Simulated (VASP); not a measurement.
VASP 6.6.1 run: CdTe

INCAR

```
IBRION = -1
ISIF = 2
LASPH = .FALSE.
NBANDS = 16
ISMEAR = -1
LWAVE = .FALSE.
GGA = PE
EDIFF = 1E-7
LCHARG = .FALSE.
IMIX = 1
PREC = Accurate
LREAL = .FALSE.
NSW = 0
ENCUT = 520
AMIX = 0.2
NELM = 120
SIGMA = 0.02
```

KPOINTS

```
KPOINTS created by Atomic Simulation Environment
0
Gamma
6 6 6
0 0 0
```

POSCAR

```
Cd Te
 1.0000000000000000
    -0.1567312606000000    3.2544220602000000    3.2544220602000000
     3.2544220602000000   -0.1567312606000000    3.2544220602000000
     3.2544220602000000    3.2544220602000000   -0.1567312606000000
 Cd  Te
   1   1
Cartesian
 -0.0284393655129598 -0.0284393655129598 -0.0284393655129598
  1.6164675804629598  1.6164675804629598  1.6164675804629598
```

The recommended PBE PAW datasets give the neutral cell 18 valence electrons.

Command

```
mpirun -np 1 vasp_std
```

OSZICAR

```
N       E                     dE             d eps       ncg     rms          rms(c)
DAV:   1     0.999036222014E+02    0.99904E+02   -0.81636E+03  1032   0.964E+02
DAV:   2    -0.127321863250E+01   -0.10118E+03   -0.95872E+02  1256   0.233E+02
DAV:   3    -0.498788391692E+01   -0.37147E+01   -0.37094E+01  1240   0.466E+01
DAV:   4    -0.502250379865E+01   -0.34620E-01   -0.34619E-01  1568   0.394E+00
DAV:   5    -0.502258747021E+01   -0.83672E-04   -0.83671E-04  1288   0.184E-01    0.474E+00
DAV:   6    -0.487216730876E+01    0.15042E+00   -0.97319E-02  1224   0.344E+00    0.429E+00
DAV:   7    -0.481475495543E+01    0.57412E-01   -0.52757E-02  1264   0.188E+00    0.361E+00
DAV:   8    -0.479258476263E+01    0.22170E-01   -0.16597E-02  1264   0.980E-01    0.298E+00
DAV:   9    -0.478343148927E+01    0.91533E-02   -0.54015E-03  1216   0.538E-01    0.245E+00
DAV:  10    -0.477951686869E+01    0.39146E-02   -0.24376E-03  1208   0.336E-01    0.199E+00
...
DAV:  33    -0.477701869332E+01   -0.10015E-05   -0.11923E-07  1192   0.203E-03    0.102E-02
DAV:  34    -0.477701944325E+01   -0.74993E-06   -0.88153E-08  1120   0.172E-03    0.813E-03
DAV:  35    -0.477702000420E+01   -0.56095E-06   -0.65593E-08  1032   0.149E-03    0.652E-03
DAV:  36    -0.477702042342E+01   -0.41922E-06   -0.50864E-08   928   0.134E-03    0.523E-03
DAV:  37    -0.477702073630E+01   -0.31288E-06   -0.37162E-08   976   0.113E-03    0.421E-03
DAV:  38    -0.477702096895E+01   -0.23265E-06   -0.27454E-08   936   0.962E-04    0.339E-03
DAV:  39    -0.477702114133E+01   -0.17238E-06   -0.20500E-08   952   0.820E-04    0.274E-03
DAV:  40    -0.477702126945E+01   -0.12811E-06   -0.15386E-08   904   0.701E-04    0.221E-03
DAV:  41    -0.477702136377E+01   -0.94323E-07   -0.11531E-08   888   0.599E-04
   1 F= -.47770214E+01 E0= -.47770213E+01  d E =-.532718E-07
```

From OUTCAR

```
k-points           NKPTS =     32   k-points in BZ     NKDIM =     32   number of bands    NBANDS=     16

   NELECT =      18.0000    total number of electrons

   dimension x,y,z NGX =    36 NGY =   36 NGZ =   36
   dimension x,y,z NGXF=    72 NGYF=   72 NGZF=   72

  energy-cutoff  :      520.00
  volume of cell :       73.91
      direct lattice vectors                 reciprocal lattice vectors
    -0.156731261  3.254422060  3.254422060    -0.142961343  0.150194638  0.150194638
     3.254422060 -0.156731261  3.254422060     0.150194638 -0.142961343  0.150194638
     3.254422060  3.254422060 -0.156731261     0.150194638  0.150194638 -0.142961343

 k-points in reciprocal lattice and weights: KPOINTS created by Atomic Simulation Env
   0.00000000  0.00000000  0.00000000       0.005
   0.16666667  0.00000000  0.00000000       0.028
   0.33333333 -0.00000000 -0.00000000       0.028
   0.50000000 -0.00000000 -0.00000000       0.014
   0.16666667  0.16666667  0.00000000       0.028
   0.33333333  0.16666667  0.00000000       0.056
   0.50000000  0.16666667 -0.00000000       0.056
  -0.33333333  0.16666667  0.00000000       0.056
   ...

 E-fermi :   1.9623

 k-point     1 :       0.0000    0.0000    0.0000
  band No.  band energies     occupation
      1      -9.0889      2.00000
      2      -6.4013      2.00000
      3      -6.4013      2.00000
      4      -6.3993      2.00000
      5      -6.2010      2.00000
      6      -6.2010      2.00000
      7       1.5462      2.00000
      8       1.5462      2.00000
      9       1.7348      1.99998
     10       2.1896      0.00002
     11       6.1096      0.00000
     12       6.1096      0.00000
     13       6.7572      0.00000
     14       9.0276      0.00000
     15      10.8547      0.00000
     16      10.8547      0.00000

 k-point     2 :       0.1667    0.0000    0.0000
  band No.  band energies     occupation
      1      -9.0096      2.00000
      2      -6.3881      2.00000
      3      -6.3868      2.00000
      4      -6.3283      2.00000
      5      -6.2029      2.00000
      6      -6.2000      2.00000
      7      -0.0743      2.00000
      8       1.3725      2.00000
      9       1.6052      2.00000
     10       3.2939      0.00000
     11       6.2545      0.00000
     12       6.4438      0.00000
     13       6.9412      0.00000
     14       9.9140      0.00000
     15       9.9559      0.00000
     16      10.3650      0.00000

 k-point     3 :       0.3333   -0.0000   -0.0000
  band No.  band energies     occupation
      1      -8.8510      2.00000
      2      -6.3661      2.00000
      3      -6.3607      2.00000
      4      -6.2033      2.00000
      5      -6.1957      2.00000
      6      -6.1081      2.00000
      7      -1.6793      2.00000
      8       1.0750      2.00000
      9       1.2969      2.00000
     10       3.5575      0.00000
     11       6.8546      0.00000
     12       6.9731      0.00000
     13       7.6527      0.00000
     14       9.7925      0.00000
     15      10.0649      0.00000
     16      10.8560      0.00000

 ...

  Total       -0.2661940     -0.2661940     -0.2661940      0.3786290      0.3786290      0.3786290
  in kB       -5.7701649     -5.7701649     -5.7701649      8.2073654      8.2073654      8.2073654
  external PRESSURE =      -5.7701649 kB  Pullay stress =       0.0000000 kB

 POSITION                                       TOTAL-FORCE (eV/Angst)
 -----------------------------------------------------------------------------------
      6.32367      6.32367      6.32367        -0.003142     -0.003142     -0.003142
      1.61647      1.61647      1.61647         0.003142      0.003142      0.003142
 -----------------------------------------------------------------------------------
    total drift:                               -0.000386     -0.000386     -0.000386

  FREE ENERGIE OF THE ION-ELECTRON SYSTEM (eV)
  ---------------------------------------------------
  free  energy   TOTEN  =        -4.7770213638 eV

  energy  without entropy=       -4.7770213105  energy(sigma->0) =       -4.77702134
```

It converged. Results: gap between bands v and c on the k mesh 0.45 eV; least direct gap on the k mesh 0.45 eV; pressure -0.6 GPa. Band v is the last that the valence electrons fill when counted band by band, and c is the next.

On sound settings PBE gives a gap of 0.46 eV on its mesh and a pressure of -0.6 GPa for the intended cell.

The run took about 1.8 min on one core of a shared host (Intel Xeon Platinum 8488C) and held 0.2 GiB at most.
